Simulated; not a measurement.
Method: DFT PBE, scalar-relativistic, plane waves, PAW. Settings: cutoff 420 eV, Γ-centred meshes spaced at most about 0.3 Å⁻¹, and about 0.25 Å⁻¹ or finer for metals (2π included), Gaussian smearing. No spin polarisation.

Temperature and zero-point effects are left out.

Task: Order these relaxed structures of MgTe5 by energy, lowest first, with the energy over the lowest of them.
A. Space group P6/mmm (No. 191), hexagonal, a = 6.411 Å, c = 5.481 Å. Mg has 6 Te at 3.70 Å and 12 Te at 4.22 Å; Te on a site of symmetry mmm has 8 Te at 3.21–3.31 Å and 4 Mg at 4.22 Å; Te on a site of symmetry -6m2 has 6 Te at 3.31 Å, 3 Te at 3.70 Å and 3 Mg at 3.70 Å.
B. Space group P-6m2 (No. 187), hexagonal, a = 7.857 Å, c = 5.316 Å. Mg is surrounded by 2 Te at 2.66 Å and 3 Te at 2.90 Å; Te on a site of symmetry mm2 has 2 Te at 2.84 Å, 1 Mg at 2.90 Å, 2 Te at 3.93 Å, 4 Te at 4.78 Å and 2 Te at 5.02 Å; Te on a site of symmetry -6m2 has 2 Mg at 2.66 Å, 6 Te at 3.93 Å and 3 Te at 4.54 Å; Te on a second site of symmetry -6m2 has 15 Te at 4.54–4.78 Å (long against the sum of covalent radii).
C. Space group P-62m (No. 189), hexagonal, a = 7.163 Å, c = 4.139 Å. Mg has 6 Te at 3.06 Å; Te on a site of symmetry m2m has 2 Mg at 3.06 Å and 4 Te at 3.22 Å; Te on a site of symmetry -6 is surrounded by 6 Te at 3.22 Å.

Result: C (0 meV/atom), A (320 meV/atom), B (627 meV/atom). Forms: C P-62m; A CaCu5 type, P6/mmm; B P-6m2. Counting Te atoms around Mg (those within 1.25 times the shortest such distance or 1.15 times the sum of covalent radii, 1.27 where that leaves under three; a plus sign parts nearer from farther groups; the shortest distance is added where it exceeds 1.18 times the sum of covalent radii): C has Mg 6; A has Mg 6+12 from 3.7 Å; B has Mg 5. B holds Te–Te units of three or more atoms (shortest 2.84 Å) (bonds between like non-metal atoms; other contacts aren't counted). All come from invented guesses. The lowest form computed isn't among them: it has space group P4/mmm (No. 123), 36.3 Å³/atom and lies 170 meV/atom below the best shown.

These runs have no spin–orbit coupling, which can matter for Te. Te stands nearly free of neighbours here, and without spin polarisation the energy of such atoms comes out too high. Cells relaxed within their symmetry can be saddle points. Some structure types and database cells were kept out of the candidates from the start, so a known form may be missing.
